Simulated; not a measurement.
Calculated gradients around a point defect for HfO2 with sulfur replacing O

Defect: sulfur replacing O, neutral cell, 24 atoms; a supercell of HfO2 (fluorite type, Fm-3m) built from a COD entry, with the ions relaxed around the defect (PBE).

Space group F-43m (No. 216); a = 10.2300 Å.

| site | Wyckoff | site symmetry | x | y | z |
| --- | --- | --- | --- | --- | --- |
| Hf1 | 16e | .3m | 0.3670 | 0.1330 | 0.3670 |
| Hf4 | 16e | .3m | 0.8775 | 0.8775 | 0.6225 |
| S | 4a | -43m | 0.5000 | 0.0000 | 0.5000 |
| O10 | 24g | 2.mm | 0.7500 | 0.0052 | 0.7500 |
| O16 | 4b | -43m | 0.0000 | 0.5000 | 0.0000 |
| O17 | 4d | -43m | 0.7500 | 0.7500 | 0.7500 |
| O18 | 24f | 2.mm | 0.0000 | 0.7409 | 0.0000 |
| O24 | 4c | -43m | 0.2500 | 0.2500 | 0.2500 |

One atom of each set is listed; the run and its k-mesh use a cell of 24 atoms with edges of 7.23, 7.23, 7.23 Å.

Method: Kohn–Sham DFT, r2SCAN, plane waves and PAW, scalar-relativistic, 500 eV cutoff, Γ-centred 3×3×3 k-points, Fermi–Dirac smearing 0.01 eV.

Conventions: |V_zz| ≥ |V_yy| ≥ |V_xx|, η = (V_xx − V_yy)/V_zz, C_Q = eQV_zz/h.

Moments used: Q(33S) = -69.40 mb; Q(177Hf) = 3365 mb; Q(17O) = -25.58 mb.

Question: What gradients do the nuclei at and around the defect feel?

Answer: The run is not spin-polarised.

```csv
site,atoms alike,distance (Å),V_zz (10²¹ V/m²),η,C_Q (MHz)
S,1,0.00,0.00,–,0
Hf1,4,2.36,-14.31,0.00,-1164
O18,6,2.65,-0.92,0.44,0.569
O10,6,3.62,0.66,0.02,-0.405
Hf4,4,4.25,-0.38,0.00,-30.7
O17,1,4.43,0.00,–,0
O24,1,4.43,0.00,–,0
O16,1,5.12,0.00,–,0
```

In the pure host every site is cubic and has no gradient, so all of these come from the defect and its images.

The impurity has 4 Hf at 2.36 Å.

The defect repeats with the cell of 24 atoms, so it feels its images. O10, Hf4, O17, O24 and O16 lie about as near to a second image as to the first, so V_zz and η there (zeros too) aren't those beside a lone defect. The relaxation keeps the site symmetry -43m of the start, so the impurity can't leave its site; a start off the site could end lower. This high-symmetry form of HfO2 is unstable when cold, to shifts of the oxygen columns, towards the tetragonal form. The symmetry of the cell holds that distortion back, wholly or in part, and it would change the field gradients, the more the larger the distortion. Without spin–orbit coupling the gradients at and beside Hf can be off by some per cent, at some sites by more. The cell keeps the host's lattice, and with the defect in it the r2SCAN pressure is 6 GPa.

The run took 40 s of wall time (40 s of CPU time) and 1.3 GiB at its peak, on 1 thread of Intel Xeon Platinum 8488C (Sapphire Rapids) (x86_64; 16 cores open to the job, memory cap 3.0 GiB, no GPU), a shared host with a load of 0.3 a core.
